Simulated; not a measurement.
# Squeezing and shearing random alloy of the tetragonal HfO2 with Si on Hf sites line, x = 0.125 (96 atoms)

How stiff is random alloy of the tetragonal HfO2 with Si on Hf sites line, x = 0.125 (96 atoms), and how do its levels respond to strain?

Program: an electronic-structure code. Level of theory: Kohn-Sham DFT, PBEsol, PAW (set soft_2), plane waves. Results are calculated unless marked as measured.

### Step 1. The starting structure

The cell holds 96 atoms: 28 Hf, 64 O and 4 Si. Its edges and angles: a = 10.065 Å, b = 10.065 Å, c = 10.368 Å, α = 90.0°, β = 90.0°, γ = 90.0°. It derives from HfO2 (tetragonal HfO2 with Si on Hf sites) and SiO2, repeated 2×2×2. Tetragonal HfO2 with Si on Hf sites: 96 atoms, 4 of 32 Hf sites given to Si at random, cell and internal coordinates interpolated linearly between the end members (Vegard's rule); not relaxed, displaced by a Gaussian of 0.02 Å. Lattice constants are starting values near those of PBE.

What the set-up can't give: The Brillouin zone is sampled at Γ only. Spin–orbit coupling is left out, which matters for the levels of the heavy elements.

### Step 2. Single point at the start

The forces at the start show how far the geometry lies from a minimum of this functional.

input.yaml reads:

```yaml
crystal:
  lattice:
    - [10.06521, 0.0, 0.0]
    - [0.0, 10.06521, 0.0]
    - [0.0, 0.0, 10.36848]
  atoms:
    - { symbol: Hf, position: [0.25323, 0.37378, 0.12398] }
    - { symbol: Hf, position: [0.24787, 0.12672, 0.37056] }
    - { symbol: O, position: [0.12847, 0.99849, 0.02562] }
    - { symbol: O, position: [0.1245, 0.00291, 0.27103] }
    - { symbol: O, position: [0.37436, 0.99924, 0.47719] }
    - { symbol: O, position: [0.37281, 0.99966, 0.22331] }
    - { symbol: Hf, position: [8.0e-05, 0.12616, 0.12288] }
    - { symbol: Hf, position: [0.00227, 0.37679, 0.37597] }
    - { symbol: O, position: [0.37679, 0.24864, 0.02476] }
    - { symbol: O, position: [0.37314, 0.24947, 0.27602] }
    - { symbol: O, position: [0.12363, 0.24921, 0.47367] }
    - { symbol: O, position: [0.12332, 0.24867, 0.22498] }
    - { symbol: Hf, position: [0.24778, 0.37547, 0.6282] }
    - { symbol: Hf, position: [0.25147, 0.12462, 0.87329] }
    - { symbol: O, position: [0.12352, 0.00336, 0.5251] }
    - { symbol: O, position: [0.12373, 0.00038, 0.77905] }
    - { symbol: O, position: [0.37524, 0.00123, 0.97558] }
    - { symbol: O, position: [0.3743, 0.99773, 0.72433] }
    - { symbol: Hf, position: [0.99958, 0.12617, 0.62662] }
    - { symbol: Hf, position: [0.00185, 0.37557, 0.87671] }
    - { symbol: O, position: [0.3735, 0.25249, 0.52599] }
    - { symbol: O, position: [0.37441, 0.25097, 0.77485] }
    - { symbol: O, position: [0.12725, 0.25302, 0.97922] }
    - { symbol: O, position: [0.12223, 0.24713, 0.72403] }
    - { symbol: Hf, position: [0.25032, 0.87674, 0.12561] }
    - { symbol: Hf, position: [0.24598, 0.62439, 0.3766] }
    - { symbol: O, position: [0.12546, 0.50151, 0.02457] }
    - { symbol: O, position: [0.1246, 0.50037, 0.27579] }
    - { symbol: O, position: [0.37539, 0.50024, 0.47371] }
    - { symbol: O, position: [0.37575, 0.50024, 0.22718] }
    - { symbol: Si, position: [0.00238, 0.62537, 0.12428] }
    - { symbol: Hf, position: [0.99873, 0.87584, 0.37515] }
    - { symbol: O, position: [0.37432, 0.75009, 0.0238] }
    - { symbol: O, position: [0.37639, 0.74911, 0.27736] }
    - { symbol: O, position: [0.1258, 0.75118, 0.47289] }
    - { symbol: O, position: [0.12534, 0.75147, 0.22316] }
    - { symbol: Hf, position: [0.24947, 0.87506, 0.62235] }
    - { symbol: Hf, position: [0.25063, 0.62668, 0.87334] }
    - { symbol: O, position: [0.1257, 0.49739, 0.52493] }
    - { symbol: O, position: [0.12179, 0.50223, 0.77579] }
    - { symbol: O, position: [0.37495, 0.49846, 0.97746] }
    - { symbol: O, position: [0.37891, 0.49631, 0.72738] }
    - { symbol: Si, position: [0.00323, 0.62567, 0.62269] }
    - { symbol: Hf, position: [0.00172, 0.87464, 0.87384] }
    - { symbol: O, position: [0.37256, 0.75109, 0.52653] }
    - { symbol: O, position: [0.37376, 0.75103, 0.77279] }
    - { symbol: O, position: [0.12659, 0.75009, 0.97464] }
    - { symbol: O, position: [0.1248, 0.75173, 0.72645] }
    - { symbol: Hf, position: [0.75105, 0.37527, 0.12515] }
    - { symbol: Hf, position: [0.75123, 0.12546, 0.37632] }
    - { symbol: O, position: [0.62438, 0.99516, 0.027] }
    - { symbol: O, position: [0.62935, 0.00088, 0.27481] }
    - { symbol: O, position: [0.87473, 0.99976, 0.47503] }
    - { symbol: O, position: [0.87277, 0.99897, 0.22308] }
    - { symbol: Hf, position: [0.50049, 0.12441, 0.12596] }
    - { symbol: Hf, position: [0.49965, 0.37696, 0.37541] }
    - { symbol: O, position: [0.87935, 0.24623, 0.02375] }
    - { symbol: O, position: [0.87679, 0.25502, 0.27452] }
    - { symbol: O, position: [0.62509, 0.24955, 0.47757] }
    - { symbol: O, position: [0.62443, 0.25135, 0.22438] }
    - { symbol: Hf, position: [0.74747, 0.37562, 0.62597] }
    - { symbol: Si, position: [0.75257, 0.12478, 0.87381] }
    - { symbol: O, position: [0.62612, 0.00048, 0.52554] }
    - { symbol: O, position: [0.62485, 0.00231, 0.77571] }
    - { symbol: O, position: [0.87878, 0.00221, 0.97627] }
    - { symbol: O, position: [0.87177, 0.0012, 0.72581] }
    - { symbol: Hf, position: [0.50161, 0.12708, 0.62423] }
    - { symbol: Si, position: [0.50164, 0.37388, 0.87877] }
    - { symbol: O, position: [0.87235, 0.2465, 0.52182] }
    - { symbol: O, position: [0.87323, 0.24778, 0.77877] }
    - { symbol: O, position: [0.62435, 0.24733, 0.97715] }
    - { symbol: O, position: [0.62383, 0.24754, 0.72669] }
    - { symbol: Hf, position: [0.75124, 0.87414, 0.12772] }
    - { symbol: Hf, position: [0.75026, 0.62821, 0.37597] }
    - { symbol: O, position: [0.6281, 0.50022, 0.02265] }
    - { symbol: O, position: [0.62987, 0.49892, 0.27462] }
    - { symbol: O, position: [0.87361, 0.4996, 0.47547] }
    - { symbol: O, position: [0.8754, 0.50131, 0.22846] }
    [... 12 atom lines left out ...]
    - { symbol: Hf, position: [0.50166, 0.62807, 0.62646] }
    - { symbol: Hf, position: [0.50176, 0.87326, 0.87333] }
    - { symbol: O, position: [0.87214, 0.75245, 0.52451] }
    - { symbol: O, position: [0.87778, 0.74845, 0.77416] }
    - { symbol: O, position: [0.62519, 0.75183, 0.97512] }
    - { symbol: O, position: [0.62542, 0.75003, 0.72534] }
kpoints:
  mp_grid: { grid: [1, 1, 1] }
hamiltonian:
  xc: pbesol
scf:
  occupations: { method: fixed }
output:
  forces: true
```

Run with:

```
$ dft run input.yaml --threads 4 --pin off --max-ram 8192MiB --backend cpu --events-out ev --progress --plain --runs-dir out
```

Numbers of over 12 decimals in the logs are rounded to 6 here.

Log:

```text
[...]
Pseudopotentials: kind: paw
Pseudopotential: Hf, paw, valence charge 26, recommended cutoff 420 eV (normal), Hf.paw
Pseudopotential: O, paw, valence charge 6, recommended cutoff 420 eV (normal), O.paw
Pseudopotential: Si, paw, valence charge 4, recommended cutoff 420 eV (normal), Si.paw
[... 3 lines on functional and potentials left out ...]
Crystal: 96 atoms, lattice volume = 1050.415 Å³
Basis set: ecut = 420 eV, 20527 PW (Γ), exchange–correlation on 144×144×144 points (8 copies of the dense FFT grid, shifted against one another)
Bands: 677, of which v1, the nominal top of the filled ones, is band 564 counted from 1 (563 counted from 0)
Symmetry: 1 space group operations
Space group: P1 (ITA 1), of the structure as read, at distance tolerance 1.0e-4 Å
k-points: 1
[... 10 lines on functional and potentials left out ...]
Initial density: superposition of atomic densities (neutral atoms: chi_scale 0, normalization atom), corrected by the library's trained network
Initial wavefunctions: pseudopotential atomic-orbital guess
[...]
SCF iter   1: F=—  HF=-475271.221974 eV  |F-HF|=—  |Δ(HF+E_count)|=         —  Δρ=1.87e-2  dr2=3.30e0  ethr=1.77e-3  ⟨swp⟩=5.0  Hψ=1795  notcnv=0  defer=111
preconditioner: auto → Resta (q_TF=auto, 2.761 Å⁻¹)  ε∞=5.6  [insulator: Δε(μ)=2.192 eV  Ē_g=17.564 eV  n_scr=372 (ndim 8)  ℏωp=37.5 eV  f_vac=0.053  ε∞_Penn≈5.6]
[...]
SCF iter   9: F=—  HF=-475270.384434 eV  |F-HF|=—  |Δ(HF+E_count)|=   6.33e-7  Δρ=9.86e-6  dr2=8.61e-7  ethr=2.32e-10  ⟨swp⟩=2.0  Hψ=1020  notcnv=0  defer=109
SCF iter  10: F=-475270.384434 eV  HF=-475270.384434 eV  |F-HF|=3.13e-8  |Δ(HF+E_count)|=   5.67e-8  Δρ=2.45e-6  dr2=6.90e-8  ethr=8.87e-12  ⟨swp⟩=4.0  Hψ=2776  notcnv=0
SCF 1 converged in 10 iterations: F = -475270.384434 eV  dr2 = 6.90e-8
[...]
SCF converged after 10 iterations
Free energy (F): -475270.384434 eV
Harris-Foulkes:  -475270.384434 eV  (|F-HF|=3.13e-8)
Internal energy: -475270.384434 eV  (E = F + TS)
E sigma→0 (E₀):  -475270.384434 eV
Fermi energy:    13.976594 eV
--- Per-component energies (eV) ---
[...]
Σ components = -475270.384434   (vs F -475270.384434, Δ=0.00e0)
--- Forces (eV/Å), atoms counted from 1 ---
  atom   1  Hf    -0.40723414    -0.19703725     0.49359945
  atom   2  Hf     0.03164980    -0.32466251     0.72834352
  atom   3  O     -0.56589847     0.47868189    -0.09516635
  atom   4  O     -0.23231366    -0.69014993     0.59359168
[...]
atom  96  O     -0.13073515     0.21565340     0.31750066
  max |Σ_I F_I| component: 1.59e-5 eV/Å
```

The job ended after 29 s (4 threads of Arm Neoverse V1, shared host; peak memory 1.9 GiB).

In the SCF lines HF is the Harris–Foulkes energy and dr2 the Hartree energy of the density residual, in eV; the loop may stop once dr2 is under the threshold and the program's other checks hold. Hψ counts applications of the Hamiltonian.

The r.m.s. force at the start is 0.75 eV/Å.

### Step 3. Cell and atoms relaxed

Cell and atoms are freed together, to release stress as well as forces.

input.yaml reads:

```yaml
crystal:
  lattice:
    - [10.06521, 0.0, 0.0]
    - [0.0, 10.06521, 0.0]
    - [0.0, 0.0, 10.36848]
  atoms:
    [... the 96 atom lines of step 2 ...]
kpoints:
  mp_grid: { grid: [1, 1, 1] }
hamiltonian:
  xc: pbesol
scf:
  occupations: { method: fixed }
output:
  forces: true
relax:
  f_tol: 0.05
  max_steps: 150
  cell: {}
```

Log:

```text
[...]
Crystal: 96 atoms, lattice volume = 1050.415 Å³
Basis set: ecut = 420 eV, 20527 PW (Γ), exchange–correlation on 144×144×144 points (8 copies of the dense FFT grid, shifted against one another)
Bands: 677, of which v1, the nominal top of the filled ones, is band 564 counted from 1 (563 counted from 0)
Symmetry: 1 space group operations
[...]
k-points: 1
[...]
SCF iter   1: F=—  HF=-475271.221974 eV  |F-HF|=—  |Δ(HF+E_count)|=         —  Δρ=1.87e-2  dr2=3.30e0  ethr=1.77e-3  ⟨swp⟩=5.0  Hψ=1795  notcnv=0  defer=111
[...]
SCF iter   9: F=—  HF=-475270.384434 eV  |F-HF|=—  |Δ(HF+E_count)|=   6.34e-7  Δρ=9.86e-6  dr2=8.62e-7  ethr=2.31e-10  ⟨swp⟩=2.0  Hψ=1020  notcnv=0  defer=109
SCF iter  10: F=-475270.384434 eV  HF=-475270.384434 eV  |F-HF|=3.11e-8  |Δ(HF+E_count)|=   5.64e-8  Δρ=2.45e-6  dr2=6.89e-8  ethr=8.87e-12  ⟨swp⟩=4.0  Hψ=2776  notcnv=0
SCF 1 converged in 10 iterations: F = -475270.384434 eV  dr2 = 6.89e-8
[...]
relax step   1: F+E_penalty+E_count = -475270.38443367 eV  Δ(F+E_penalty+E_count) = +0.000e0 eV  max|allowed force component| = 2.529e0 eV/Å  Δτ_max = 0.0000 Å  P = -5.111 GPa  Ω = 1050.415 Å³  (10 SCF iters, dr2 threshold 1.00e-7 eV, accepted)
[... from here on, the SCF cycles and remarks between the steps are left out ...]
relax step   2: F+E_penalty+E_count = -475276.11092889 eV  Δ(F+E_penalty+E_count) = -5.726e0 eV  max|allowed force component| = 1.593e0 eV/Å  Δτ_max = 0.1773 Å  P = -1.995 GPa  Ω = 1029.112 Å³  energy of the carried Pulay correction = +1.133e-1 eV  (8 SCF iters, dr2 threshold 9.60e-6 eV, accepted)
relax step   3: F+E_penalty+E_count = -475281.25102874 eV  Δ(F+E_penalty+E_count) = -5.140e0 eV  max|allowed force component| = 9.615e-1 eV/Å  Δτ_max = 0.2000 Å  P = +0.273 GPa  Ω = 1026.302 Å³  energy of the carried Pulay correction = +1.284e-1 eV  (8 SCF iters, dr2 threshold 9.60e-6 eV, accepted)
relax step   4: F+E_penalty+E_count = -475283.19377396 eV  Δ(F+E_penalty+E_count) = -1.943e0 eV  max|allowed force component| = 1.131e0 eV/Å  Δτ_max = 0.2000 Å  P = +0.604 GPa  Ω = 1029.683 Å³  energy of the carried Pulay correction = +1.102e-1 eV  (8 SCF iters, dr2 threshold 9.60e-6 eV, accepted)
relax step   5: F+E_penalty+E_count = -475283.88523447 eV  Δ(F+E_penalty+E_count) = -6.915e-1 eV  max|allowed force component| = 4.223e-1 eV/Å  Δτ_max = 0.2000 Å  P = +0.439 GPa  Ω = 1033.151 Å³  energy of the carried Pulay correction = +9.165e-2 eV  (7 SCF iters, dr2 threshold 9.60e-6 eV, accepted)
relax step   6: F+E_penalty+E_count = -475284.22104164 eV  Δ(F+E_penalty+E_count) = -3.358e-1 eV  max|allowed force component| = 2.856e-1 eV/Å  Δτ_max = 0.2000 Å  P = +0.150 GPa  Ω = 1034.939 Å³  energy of the carried Pulay correction = +8.209e-2 eV  (7 SCF iters, dr2 threshold 9.60e-6 eV, accepted)
relax step   7: F+E_penalty+E_count = -475284.52672539 eV  Δ(F+E_penalty+E_count) = -3.057e-1 eV  max|allowed force component| = 2.447e-1 eV/Å  Δτ_max = 0.2000 Å  P = +0.057 GPa  Ω = 1036.179 Å³  energy of the carried Pulay correction = +7.546e-2 eV  (8 SCF iters, dr2 threshold 5.10e-6 eV, accepted)
relax step   8: F+E_penalty+E_count = -475284.62096199 eV  Δ(F+E_penalty+E_count) = -9.424e-2 eV  max|allowed force component| = 1.168e0 eV/Å  Δτ_max = 0.1905 Å  P = -0.003 GPa  Ω = 1038.181 Å³  energy of the carried Pulay correction = +6.479e-2 eV  (8 SCF iters, dr2 threshold 3.74e-6 eV, accepted)
relax step   9: F+E_penalty+E_count = -475284.97464478 eV  Δ(F+E_penalty+E_count) = -3.537e-1 eV  max|allowed force component| = 3.790e-1 eV/Å  Δτ_max = 0.2000 Å  P = -0.000 GPa  Ω = 1040.176 Å³  energy of the carried Pulay correction = +5.417e-2 eV  (7 SCF iters, dr2 threshold 9.60e-6 eV, accepted)
relax step  10: F+E_penalty+E_count = -475285.20664860 eV  Δ(F+E_penalty+E_count) = -2.320e-1 eV  max|allowed force component| = 3.566e-1 eV/Å  Δτ_max = 0.2000 Å  P = -0.086 GPa  Ω = 1043.483 Å³  energy of the carried Pulay correction = +3.662e-2 eV  (8 SCF iters, dr2 threshold 8.98e-6 eV, accepted)
relax step  11: F+E_penalty+E_count = -475285.29067470 eV  Δ(F+E_penalty+E_count) = -8.403e-2 eV  max|allowed force component| = 5.185e-1 eV/Å  Δτ_max = 0.2000 Å  P = +0.260 GPa  Ω = 1043.622 Å³  energy of the carried Pulay correction = +3.588e-2 eV  (7 SCF iters, dr2 threshold 7.95e-6 eV, accepted)
relax step  12: F+E_penalty+E_count = -475285.36776545 eV  Δ(F+E_penalty+E_count) = -7.709e-2 eV  max|allowed force component| = 2.996e-1 eV/Å  Δτ_max = 0.2000 Å  P = -0.217 GPa  Ω = 1046.017 Å³  energy of the carried Pulay correction = +2.320e-2 eV  (7 SCF iters, dr2 threshold 9.60e-6 eV, accepted)
relax step  13: F+E_penalty+E_count = -475285.40466571 eV  Δ(F+E_penalty+E_count) = -3.690e-2 eV  max|allowed force component| = 5.785e-1 eV/Å  Δτ_max = 0.0648 Å  P = -0.171 GPa  Ω = 1046.262 Å³  energy of the carried Pulay correction = +2.191e-2 eV  (7 SCF iters, dr2 threshold 5.61e-6 eV, accepted)
relax step  14: F+E_penalty+E_count = -475285.52421520 eV  Δ(F+E_penalty+E_count) = -1.195e-1 eV  max|allowed force component| = 1.109e0 eV/Å  Δτ_max = 0.1950 Å  P = -0.014 GPa  Ω = 1047.631 Å³  energy of the carried Pulay correction = +1.468e-2 eV  (7 SCF iters, dr2 threshold 9.60e-6 eV, accepted)
relax step  15: F+E_penalty+E_count = -475285.66887346 eV  Δ(F+E_penalty+E_count) = -1.447e-1 eV  max|allowed force component| = 1.136e0 eV/Å  Δτ_max = 0.1946 Å  P = +0.123 GPa  Ω = 1049.308 Å³  energy of the carried Pulay correction = +5.829e-3 eV  (7 SCF iters, dr2 threshold 9.60e-6 eV, accepted)
relax step  16: F+E_penalty+E_count = -475285.99936399 eV  Δ(F+E_penalty+E_count) = -3.305e-1 eV  max|allowed force component| = 2.960e-1 eV/Å  Δτ_max = 0.2000 Å  P = +0.109 GPa  Ω = 1050.413 Å³  energy of the carried Pulay correction = +8.778e-6 eV  (7 SCF iters, dr2 threshold 9.60e-6 eV, accepted)
relax step  17: F+E_penalty+E_count = -475286.18178443 eV  Δ(F+E_penalty+E_count) = -1.824e-1 eV  max|allowed force component| = 1.934e-1 eV/Å  Δτ_max = 0.2000 Å  P = -0.011 GPa  Ω = 1050.937 Å³  energy of the carried Pulay correction = -2.748e-3 eV  (7 SCF iters, dr2 threshold 5.48e-6 eV, accepted)
relax step  18: F+E_penalty+E_count = -475286.24196093 eV  Δ(F+E_penalty+E_count) = -6.018e-2 eV  max|allowed force component| = 9.723e-2 eV/Å  Δτ_max = 0.1381 Å  P = -0.001 GPa  Ω = 1050.275 Å³  energy of the carried Pulay correction = +7.368e-4 eV  (8 SCF iters, dr2 threshold 2.34e-6 eV, accepted)
relax step  19: F+E_penalty+E_count = -475286.24693649 eV  Δ(F+E_penalty+E_count) = -4.976e-3 eV  max|allowed force component| = 1.037e-1 eV/Å  Δτ_max = 0.0482 Å  P = +0.066 GPa  Ω = 1050.612 Å³  energy of the carried Pulay correction = -1.039e-3 eV  (7 SCF iters, dr2 threshold 5.91e-7 eV, accepted)
relax step  20: F+E_penalty+E_count = -475286.24883280 eV  Δ(F+E_penalty+E_count) = -1.896e-3 eV  max|allowed force component| = 2.413e-2 eV/Å  Δτ_max = 0.0157 Å  P = -0.009 GPa  Ω = 1050.765 Å³  energy of the carried Pulay correction = -1.845e-3 eV  (6 SCF iters, dr2 threshold 6.71e-7 eV, accepted)
relax step  21: F+E_penalty+E_count = -475286.28947992 eV  Δ(F+E_penalty+E_count) = -4.065e-2 eV  max|allowed force component| = 2.367e-2 eV/Å  Δτ_max = 0.0000 Å  P = +0.051 GPa  Ω = 1050.765 Å³  stress off target by 3.45e-1 GPa  SCF on the basis re-selected at this cell (its energy is not comparable with the rows above)  (7 SCF iters)
relax step  22: F+E_penalty+E_count = -475286.28998898 eV  Δ(F+E_penalty+E_count) = -5.091e-4 eV  max|allowed force component| = 2.669e-2 eV/Å  Δτ_max = 0.0304 Å  P = +0.022 GPa  Ω = 1051.927 Å³  energy of the carried Pulay correction = -5.772e-3 eV  (7 SCF iters, dr2 threshold 2.98e-7 eV, accepted)
relax step  23: F+E_penalty+E_count = -475286.29050938 eV  Δ(F+E_penalty+E_count) = -5.204e-4 eV  max|allowed force component| = 1.856e-2 eV/Å  Δτ_max = 0.0211 Å  P = +0.014 GPa  Ω = 1052.087 Å³  energy of the carried Pulay correction = -6.597e-3 eV  (9 SCF iters, dr2 threshold 7.23e-9 eV, accepted)
relax step  24: F+E_penalty+E_count = -475286.29693522 eV  Δ(F+E_penalty+E_count) = -6.426e-3 eV  max|allowed force component| = 1.867e-2 eV/Å  Δτ_max = 0.0000 Å  P = +0.017 GPa  Ω = 1052.087 Å³  stress off target by 7.45e-2 GPa  SCF on the basis re-selected at this cell (its energy is not comparable with the rows above)  (5 SCF iters)
relax step  25: F+E_penalty+E_count = -475286.29468181 eV  Δ(F+E_penalty+E_count) = +2.253e-3 eV  max|allowed force component| = 3.727e-2 eV/Å  Δτ_max = 0.0213 Å  P = +0.001 GPa  Ω = 1052.682 Å³  energy of the carried Pulay correction = -3.113e-3 eV  (9 SCF iters, dr2 threshold 1.39e-8 eV, accepted)
relax step  26: F+E_penalty+E_count = -475286.29673952 eV  Δ(F+E_penalty+E_count) = -2.058e-3 eV  max|allowed force component| = 3.736e-2 eV/Å  Δτ_max = 0.0000 Å  P = +0.002 GPa  Ω = 1052.682 Å³  stress off target by 4.05e-2 GPa  SCF on the basis re-selected at this cell (its energy is not comparable with the rows above)  (4 SCF iters)
[...]
SCF converged after 4 iterations
Free energy (F): -475286.296740 eV
[...]
Internal energy: -475286.296740 eV  (E = F + TS)
E sigma→0 (E₀):  -475286.296740 eV
Fermi energy:    13.773525 eV
[...]
Σ components = -475286.296740   (vs F -475286.296740, Δ=0.00e0)
--- Forces (eV/Å), atoms counted from 1 ---
  atom   1  Hf     0.01019811     0.01772207    -0.01142075
  atom   2  Hf     0.01159383    -0.00267977     0.01636514
  atom   3  O      0.00225944     0.00262925     0.00190991
  atom   4  O      0.02023141     0.02093404    -0.01115953
[...]
atom  96  O     -0.01073286    -0.00095518    -0.00327106
  max |Σ_I F_I| component: 7.78e-6 eV/Å
--- Stress (GPa, compression-positive) ---
        0.020632       0.009888      -0.014083
        0.009888      -0.010120      -0.032773
       -0.014083      -0.032773      -0.005040
  P = ⅓ Tr σ = 0.0018 GPa (0.018 kbar)
--- Relaxed structure (23 steps of the walk, 23 accepted, 3 SCFs on fresh bases) ---
  F+E_penalty+E_count = -475286.29673952 eV   max|allowed force component| = 3.736e-2 eV/Å   (the final SCF, on the basis selected at the relaxed cell)
  cell:  # Å, volume = 1052.6820 Å³
    - [10.047675, 0.023672, -0.053738]
    - [0.023672, 10.045794, -0.267024]
    - [-0.055357, -0.275070, 10.436771]
  atoms:
    - { symbol: Hf, position: [0.226143, 0.352399, 0.142608] }
    - { symbol: Hf, position: [0.245682, 0.109514, 0.362327] }
    - { symbol: O, position: [0.085555, 0.982548, 0.035467] }
    - { symbol: O, position: [0.139547, -0.042869, 0.273818] }
[...]
- { symbol: O, position: [0.606926, 0.725191, 0.735432] }
```

Run time: 11 min. Hardware: 4 threads; peak memory 2 GiB; 42 min of CPU time.

The relaxation converged after 23 steps, with a largest force component of 0.037 eV/Å.

[end of part 1 of 3]

[Logs are printed without paths, hosts, clocks, repeated set-up lines and the standing remarks that a program may print on its own settings, such as how far it seeks lower states.]

[Hosts, paths, dates, database ids (printed as entryN), source tags and the programs' standing remarks are cut or masked in the printed files.]
